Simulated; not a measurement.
# Two states of MnAs

```
CELL_PARAMETERS angstrom
5.22120 2.61060 2.61060
2.61060 5.22120 2.61060
2.61060 2.61060 5.22120
ATOMIC_POSITIONS crystal
Mn 0.00000 0.00000 0.00000
Mn 0.50000 0.50000 0.50000
As 0.25000 0.25000 0.25000
As 0.75000 0.75000 0.75000
```

Method: PBE, with U_eff = 5.19 eV on Mn d (all-electron-ortho-atomic projectors); PAW, plane waves to 420 eV, 6×6×6 Γ-centred mesh, fermi-dirac occupations (width 0.0205 eV), atoms fixed.

State A: Mn1 up, Mn2 down (collinear spin). State B: Mn1 up, Mn2 up, As3 down, As4 down (collinear spin).

Which state is lower, and how do they differ?

State B is lower by 191.0 meV an atom at zero smearing; in free energy at this smearing B lies -190.5 meV an atom from A.

| state | free energy (meV/atom) | largest moment in a small sphere (μB) | net moment (μB/cell) | gap on mesh (eV) | pressure (GPa) | largest force (eV/Å) |
| --- | --- | --- | --- | --- | --- | --- |
| A | 190.5 | 4.25 | 0.00 | metal | 12.1 | 0.00 |
| B | 0.0 | 4.24 | 8.08 | metal | 10.2 | 0.00 |

Origin: a known structure type with other elements, at an estimated volume, so it need not be a known compound. Caveats: the k mesh is coarse if the cell is a metal; atoms or cell far from equilibrium.

Of two timed runs behind this (inputs of 4 atoms), the shorter needed 52 s of wall time and the longer 66 s, on one thread of Arm Neoverse V1. Launch command: `dft run input.yaml --threads 1 --pin off --max-ram 2560MiB --backend cpu --events-out ev --progress --plain --runs-dir out`. The hosts were shared, and the program was a development build.
